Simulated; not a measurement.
AlGaO3 (β-Ga2O3 sites, C2/m): the band gap by level of theory

All numbers come from an electronic-structure code. These are computed values for a non-magnetic cell that may be hypothetical; none is a measurement.

A 10-atom cell of AlGaO3 built on β-Ga2O3 (relaxed group C2/m), relaxed with r2SCAN. Ga is surrounded by 6 O at 1.93–2.06 Å; Al is surrounded by 4 O at 1.76–1.79 Å; O is surrounded by 2 Al at 1.76 Å and 1 Ga at 1.96 Å; O is surrounded by 1 Al at 1.79 Å and 3 Ga at 2.03–2.06 Å; O is surrounded by 1 Al at 1.76 Å and 2 Ga at 1.93 Å.

Space group C2/m (No. 12). a = 12.097 Å, b = 2.986 Å, c = 5.701 Å, α = 90.00°, β = 103.48°, γ = 90.00°
```json
{"atom": "Ga", "site": "4i", "symmetry": "m", "x": "0.3433", "y": "0.0000", "z": "0.6861"}
{"atom": "Al", "site": "4i", "symmetry": "m", "x": "0.4107", "y": "0.5000", "z": "0.2064"}
{"atom": "O", "site": "4i", "symmetry": "m", "x": "0.0096", "y": "0.5000", "z": "0.7453"}
{"atom": "O", "site": "4i", "symmetry": "m", "x": "0.3282", "y": "0.5000", "z": "0.4303"}
{"atom": "O", "site": "4i", "symmetry": "m", "x": "0.1594", "y": "0.0000", "z": "0.1005"}
```

Band edges at fixed r2SCAN geometry:
```
  level  k mesh  gap (eV)      kind                      edges  least direct gap (eV)
    PBE   8×8×6      3.50  indirect            M₂–D (0.20) → Γ                   3.70
PBE+SOC   8×8×6      3.50  indirect  (0.448, -0.458, -1/2) → Γ                   3.69
 r2SCAN   8×8×6      4.22  indirect  (0.448, -0.458, -1/2) → Γ                   4.43
  HSE06   6×6×4      5.33  indirect  (0.448, -0.458, -1/2) → Γ                   5.54
   PBE0   6×6×4      6.06  indirect  (0.448, -0.458, -1/2) → Γ                   6.28
```
PBE: smearing of 0.02 eV; the others have fixed occupations.
Wave cutoffs: 420 eV, 500 eV (r2SCAN).
Points off the special ones are mesh points or PBE's searched band edges, reused at the other levels.

With HSE06 the valence top lies at k = (0.448, -0.458, -1/2) and the conduction bottom at Γ, 5.33 eV higher; the smallest vertical gap, at Γ, is 5.54 eV. Spin-orbit coupling changes the PBE gap by 0.00 eV, to 3.50 eV.

r2SCAN covers 40 % of the step from PBE to HSE06. Spin-orbit coupling moves the least or the direct gap by up to 0.01 eV, so it can be left out where a tenth of an eV counts. Among these functionals the gap stays indirect.

Only the levels marked +SOC include spin-orbit coupling.

Coordinates of k points refer to the reciprocal vectors of the primitive cell of the runs.

The meshes of the hybrids are coarse, so their gaps aren't converged to the digits shown.

Run times: 7 timed runs behind this (inputs of 10 atoms) needed 13 s to 3.7 min of wall time each (median 68 s), on 2 threads of AMD EPYC 7R13 (Zen 3), plus one NVIDIA H100 GPU for 3 of the runs. Of these: PBE band structure, 13 s on 2 threads; r2SCAN single point, 25 s on 2 threads; PBE relaxation, 68 s on 2 threads; r2SCAN relaxation, 1.8 min on 2 threads; PBE0 single point, 2.5 min on one NVIDIA H100 GPU, with 2 threads; HSE06 single point, 3.7 min on one NVIDIA H100 GPU, with 2 threads. This isn't a like-for-like benchmark. The hosts were shared with other jobs. The program was a development build.
